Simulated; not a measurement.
Computed with DFT PBE, scalar-relativistic, plane waves, PAW. Several structures of Ga7As from a search were relaxed, and the powder pattern of one of them was computed from 10° to 70° in 2θ (λ = 1.5406 Å).

Cu Kα1 powder pattern (kinematic, no thermal factors).
2θ (°) (relative intensity): 34.16 (100), 43.16 (52), 45.09 (15), 54.52 (26), 65.93 (14)

Problem. Which structure gives it?
A.

Space group Pm (No. 6). a = 4.433 Å, b = 5.042 Å, c = 7.448 Å, α = 90.00°, β = 90.35°, γ = 90.00°
```json
{"atom": "Ga", "site": "1a", "symmetry": "m", "x": "0.0882", "y": "0.0000", "z": "0.8348"}
{"atom": "Ga", "site": "1a", "symmetry": "m", "x": "0.4010", "y": "0.0000", "z": "0.3471"}
{"atom": "Ga", "site": "1a", "symmetry": "m", "x": "0.5865", "y": "0.0000", "z": "0.6672"}
{"atom": "Ga", "site": "1b", "symmetry": "m", "x": "0.8715", "y": "0.5000", "z": "0.6559"}
{"atom": "Ga", "site": "1b", "symmetry": "m", "x": "0.1414", "y": "0.5000", "z": "0.3511"}
{"atom": "Ga", "site": "1b", "symmetry": "m", "x": "0.3756", "y": "0.5000", "z": "0.8374"}
{"atom": "Ga", "site": "1b", "symmetry": "m", "x": "0.6319", "y": "0.5000", "z": "0.1470"}
{"atom": "As", "site": "1a", "symmetry": "m", "x": "0.9038", "y": "0.0000", "z": "0.1596"}
```

B.

Space group P-6m2 (No. 187). a = 5.924 Å, b = 5.924 Å, c = 5.057 Å, α = 90.00°, β = 90.00°, γ = 120.00°
```csv
atom,site,symmetry,x,y,z
Ga,3j,mm2,0.5005,0.0010,0.0000
Ga,3k,mm2,0.1650,0.8350,0.5000
Ga,1f,-6m2,0.6667,0.3333,0.5000
As,1a,-6m2,0.0000,0.0000,0.0000
```

C.

Space group R-3m:H (No. 166). a = 6.727 Å, b = 6.727 Å, c = 12.055 Å, α = 90.00°, β = 90.00°, γ = 120.00°
```
atom  site  symmetry       x       y       z
  Ga    9e      .2/m  0.1667  0.3333  0.3333
  Ga    9d      .2/m  0.1667  0.3333  0.8333
  Ga    3a       -3m  0.0000  0.0000  0.0000
  As    3b       -3m  0.3333  0.6667  0.1667
```

Solution. C. Its strongest line, at 2θ = 34.16°, has d = λ/(2 sin θ) = 2.623 Å and is the (2 0 2) reflection of the conventional R-3m cell with a = 6.727 Å, c = 12.055 Å. The others have their strongest lines at 35.6° (Pm); 39.4° (P-6m2). In energy it lies 33 meV/atom above the lowest of those shown.

These are computed cells and needn't be stable.

Cost: 3 of the runs behind this (PBE cell relaxation; inputs of 8 atoms) took 52 s to 4.6 min of wall time each, on 1 to 4 threads of Arm Neoverse V2. Launch command of the longest: `dft run input.yaml --threads 1 --pin off --max-ram 2560MiB --backend cpu --events-out ev --progress --plain --runs-dir out`. The hosts were shared, and the program was a development build.
